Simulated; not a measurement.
**How far is PAW off for TePd?**

```
Pd Te
1.0
     0.00000    3.02540    3.02540
     3.02540    0.00000    3.02540
     3.02540    3.02540    0.00000
Pd Te
1 1
Direct
  0.00000 0.00000 0.00000
  0.25000 0.25000 0.25000
```

Atom numbers follow the list: Pd1, Te2.

The structure comes from a relaxation in the same program, started in the zincblende type, and has space group F-43m. Whether it is a known phase or the ground state wasn't checked.

Spin polarisation is left out, and whether a magnetic state lies lower isn't shown here.

Spin–orbit coupling is left out, though it moves levels of the heavy atoms by tenths of an eV or more.

All numbers are computed: DFT, LDA, PAW with the program's default frozen-core files, scalar-relativistic; DFT, LDA, all-electron LAPW, scalar-relativistic.

For PAW: a Γ-centred 11×11×11 k mesh, Fermi–Dirac smearing of 0.08 eV, cutoff 420 eV, no spin polarisation; the PAW files were made with PBE, and the program remakes their frozen cores for this functional. LAPW targets a basis error of 0.25 meV/atom. The runs share mesh, smearing and spin set-up. Plane-wave (PAW) pressures include the program's estimate of the Pulay term.

Stress and pressure are positive in compression.

Levels count from the Fermi level.

```csv
quantity,PAW,LAPW
pressure (GPa),-5.65,-5.63
highest filled level at X (eV),-1.089,-1.089
lowest empty level at X (eV),3.943,3.942
highest filled level at K (eV),-0.443,-0.443
lowest empty level at K (eV),4.498,4.498
highest filled level at U (eV),-0.443,-0.443
lowest empty level at U (eV),4.498,4.498
```

Of two timed runs behind this (inputs of 2 atoms), the shorter took 11 s of wall time and the longer 78 s, on one thread (processor not recorded). Launch command: `dft run input.yaml --threads 1 --pin off --max-ram 2048MiB --backend cpu --events-out ev --progress --plain --runs-dir out`. The program was a development build.
